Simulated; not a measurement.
Computed with DFT PBE, scalar-relativistic, plane waves, PAW. Settings: cutoff 420 eV, Γ-centred meshes spaced at most about 0.3 Å⁻¹, and about 0.25 Å⁻¹ or finer for metals (2π included), Gaussian smearing. No spin polarisation.

All energies are static (0 K, no zero-point motion).

Compare these two cells of LuPbSe3Br, each relaxed at this level.

A.

```yaml
crystal:
  lattice:
    - [4.14166, 0.00000, 0.00000]
    - [0.00000, 8.69493, 0.00000]
    - [-0.46173, 0.00000, 5.16111]
  atoms:
    - { symbol: Lu, position: [0.50000, 0.07053, 0.00000] }
    - { symbol: Pb, position: [0.50000, 0.54616, 0.00000] }
    - { symbol: Se, position: [0.00000, 0.27157, 0.00000] }
    - { symbol: Se, position: [0.00000, 0.67855, 0.50000] }
    - { symbol: Se, position: [0.00000, 0.79690, 0.00000] }
    - { symbol: Br, position: [0.50000, 0.01277, 0.50000] }
```

B.

```yaml
crystal:
  lattice:
    - [5.28136, 0.00000, 0.00000]
    - [0.00000, 2.78945, 6.55047]
    - [0.00000, -2.78945, 6.55047]
  atoms:
    - { symbol: Lu, position: [0.00000, 0.61848, 0.61848] }
    - { symbol: Pb, position: [0.50000, 0.91186, 0.91186] }
    - { symbol: Se, position: [0.77261, 0.42529, 0.42529] }
    - { symbol: Se, position: [0.22739, 0.42529, 0.42529] }
    - { symbol: Se, position: [0.50000, 0.69852, 0.69852] }
    - { symbol: Br, position: [0.00000, 0.11704, 0.11704] }
```

Task: Which would you expect to be lower, and how large is the difference?

Result: B is lower, by 105 meV/atom. A has space group P2 (No. 3), 31.0 Å³/atom and no gap on its mesh; B has space group Amm2 (No. 38), 32.2 Å³/atom and a gap of 0.13 eV. Counting Br or Se atoms around Lu and Pb (for each partner element, those within 1.25 times its shortest distance or 1.15 times the sum of covalent radii, where it is the nearest in units of that sum or under 1.3; a plus sign parts groups by distance over the sum of covalent radii), A has Lu 4+2, Pb 8 and B has Lu 6, Pb 5. B holds Se–Se pairs (shortest 2.40 Å); in A the shortest Se–Se distance is 2.79 Å, near bonding range too. The lower one is the more open, so pressure narrows the difference. In A, Lu has 2 Br at 2.64 Å, 2 Se at 2.71 Å and 2 Se at 3.15 Å; Pb is surrounded by 4 Se at 3.01–3.16 Å, 2 Se at 3.37 Å and 2 Se at 3.64 Å; Se on its first site has 2 Lu at 2.71 Å and 2 Pb at 3.16 Å; around Br lie 2 Lu at 2.64 Å; 2 more sites not described. In B, Lu has 2 Br at 2.79 Å and 4 Se at 2.80–2.84 Å; Pb has 1 Se at 2.79 Å and 4 Se at 3.14 Å; Se on a site of symmetry m is surrounded by 1 Se at 2.40 Å, 1 Lu at 2.80 Å, 1 Se at 2.88 Å and 2 Pb at 3.14 Å; Br has 2 Lu at 2.79 Å; 1 more site not described. Both come from invented guesses.

These runs have no spin–orbit coupling, which can matter for Pb. Kohn–Sham gaps at this level usually fall short of measured ones. The missing spin–orbit coupling can work the other way here. Cells relaxed within their symmetry can be saddle points.
